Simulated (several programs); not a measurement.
**SrHfN₂ (ordering on wurtzite) from semi-empirical methods to plane-wave DFT**

An ordered 4-atom cell of SrHfN₂ on the wurtzite lattice (P3m1), relaxed with r2SCAN in the unnamed code, was computed with several methods. It is trigonal, P3m1 (No. 156); conventional cell a = 3.683 Å, c = 6.212 Å, 18.24 Å³ an atom. Around Sr lie 4 N at 2.37–2.74 Å; around Hf lie 4 N at 1.91–2.19 Å; around N lie 3 Hf at 2.19 Å and 1 Sr at 2.74 Å; around N lie 1 Hf at 1.91 Å and 3 Sr at 2.37 Å. Spin-unpolarised throughout. Whether this structure exists isn't addressed.

Space group P3m1 (No. 156). a = 3.683 Å, b = 3.683 Å, c = 6.212 Å, α = 90.00°, β = 90.00°, γ = 120.00°

| atom | site | symmetry | x | y | z |
| --- | --- | --- | --- | --- | --- |
| Sr | 1b | 3m. | 0.3333 | 0.6667 | 0.9878 |
| Hf | 1c | 3m. | 0.6667 | 0.3333 | 0.5130 |
| N | 1b | 3m. | 0.3333 | 0.6667 | 0.4293 |
| N | 1c | 3m. | 0.6667 | 0.3333 | 0.8198 |

Gaps and times are for a single point on this cell; volume and bulk modulus come from each method's own relaxation or energy curve at fixed shape, which is too stiff where a cell has free coordinates or axes. Times are rough, from shared hosts (Arm Neoverse V1; Arm Neoverse V2), and each method has its own mesh and cell size. A double dagger marks a value from a curve with shape and coordinates held. PM6 (MOPAC), PM7 (MOPAC), GFN1-xTB (tblite) treat a cluster of cells at its zone centre, which samples few k points: where these miss a band edge, the gap comes out too large for that reason alone. Gaps from k meshes are read at a limited set of points (mesh, symmetry points, PBE's band edges), so each method's own least gap may be somewhat smaller. xTB and the PM methods were fitted mostly to molecules, and can miss a solid's gap by electronvolts. Minimal bases can be far off for gaps. Times of the plane-wave ladder aren't listed, since it ran on unlike processors and cards. GLLB-SC's gap includes the derivative discontinuity. G0W0 is at finite bands, cutoff and mesh. d marks a direct gap, i an indirect one (no mark: not told apart), a dash a value that wasn't computed or didn't pass its checks.

```tsv
method	kind	gap (eV)	own volume (Å³/atom)	bulk modulus (GPa)	atoms computed	processor time
light PBE (260 eV and a coarse mesh)	light plane-wave	1.52 i	–	–	4	2.6 s
GFN1-xTB (tblite)	tight binding	1.61	–	–	cluster	–
PM7 (MOPAC)	semi-empirical	7.37	–	–	cluster	–
PM6 (MOPAC)	semi-empirical	4.92	–	–	cluster	–
PBE/SZV (CP2K)	small basis	0.32 i	19.23‡	109‡	4	–
PBE	semilocal	1.57 i	18.51	113‡	4	–
r2SCAN	semilocal	1.91 i	18.24	120‡	4	–
PBE/DZVP (CP2K)	small basis	1.64 i	18.36‡	115‡	4	–
GLLB-SC (GPAW)	model potential	3.02	–	–	4	–
G0W0@PBE (210 eV screening cutoff)	many-body	2.24	–	–	4	–
```

Against r2SCAN (1.91 eV) and with closed or daggered gaps left aside, the nearest gap at the points sampled is that of PBE/DZVP (CP2K) (-0.27 eV) and the farthest that of PM7 (MOPAC) (+5.46 eV). r2SCAN is only a yardstick of convenience: semilocal gaps usually lie below measured ones, which GLLB-SC and hybrids aim to mend.

Volumes against r2SCAN's: PBE +1.5 %.

Runs without a result: GFN2-xTB (tblite) (single point), PBE/single zeta (GPAW) (single point, out of time).

Spin-orbit coupling is left out, which matters wherever the heavy atoms make up the band edges.
